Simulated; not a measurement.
## Density of states of YAs

```cif
data_structure
_symmetry_space_group_name_H-M 'F-43m'
_symmetry_Int_Tables_number 216
_cell_length_a 6.4707
_cell_length_b 6.4707
_cell_length_c 6.4707
_cell_angle_alpha 90.000
_cell_angle_beta 90.000
_cell_angle_gamma 90.000
_cell_volume 270.92
loop_
_atom_site_label
_atom_site_type_symbol
_atom_site_symmetry_multiplicity
_atom_site_Wyckoff_symbol
_atom_site_fract_x
_atom_site_fract_y
_atom_site_fract_z
_atom_site_occupancy
Y1 Y 4 a 0.00000 0.00000 0.00000 1
As1 As 4 d 0.25000 0.25000 0.75000 1
```

The runs use the primitive cell with vectors (0.000, 3.235, 3.235), (3.235, 0.000, 3.235), (3.235, 3.235, 0.000) Å, to which the k mesh refers.

The cell was built from the zincblende type and relaxed in the same program, and has space group F-43m; it needn't be a known or the stable phase.

All numbers below come from an electronic-structure code, DFT, PBE, all-electron LAPW, scalar-relativistic.

Settings: a Γ-centred 9×9×9 k mesh, Fermi–Dirac smearing of 0.03 eV, basis error target 0.5 meV/atom, no spin polarisation.

States per eV and cell, averaged over 0.4 eV, from -9.0 to 4.0 eV, with energies (bin centres) from the valence-band top; empty bins are left out. The partial columns, the largest 3 alone, are projections on Löwdin-orthogonalised atomic shells (those that the program's projection atoms carry: the occupied ones and, for some elements, an empty d or f shell; other empty shells have no column), summed over atoms of an element. Weights on diffuse s and p shells depend on that basis and aren't pure angular character.

```tsv
E (eV)	total	Y 4d	As 4p	As 4s
-8.9	0.97	0.05	0.00	0.69
-8.5	4.03	0.51	0.01	3.21
-2.1	0.03	0.01	0.02	0.00
-1.7	3.11	0.63	1.96	0.03
-1.3	1.78	0.39	1.13	0.02
-0.9	1.77	0.42	1.21	0.00
-0.5	5.64	1.81	3.70	0.00
-0.1	2.67	0.49	2.10	0.00
1.5	0.24	0.20	0.00	0.01
1.9	1.35	1.15	0.05	0.02
2.3	1.22	1.03	0.08	0.01
2.7	1.56	1.36	0.07	0.01
3.1	2.70	2.33	0.12	0.03
3.5	4.40	3.66	0.26	0.04
3.9	2.96	2.26	0.23	0.07
```

Task: Which of the resolved shells contributes most in the top eV of the valence band?

Result: As 4p, with 70 % of all states there; Y 4d follows with 27 %.

Task: Where is the centre of the filled Y 4d states between -13 eV and the top of the filled states?

Result: -1.81 eV from the valence-band top.

Cost: the run behind this (2 atoms in its input) took 38 s of wall time on one thread of Intel Xeon Platinum 8259CL (Skylake/Cascade Lake). Launch command: `dft run input.yaml --threads 1 --pin off --max-ram 2048MiB --backend cpu --events-out ev --progress --plain --runs-dir out`. The host was shared, and the program was a development build.
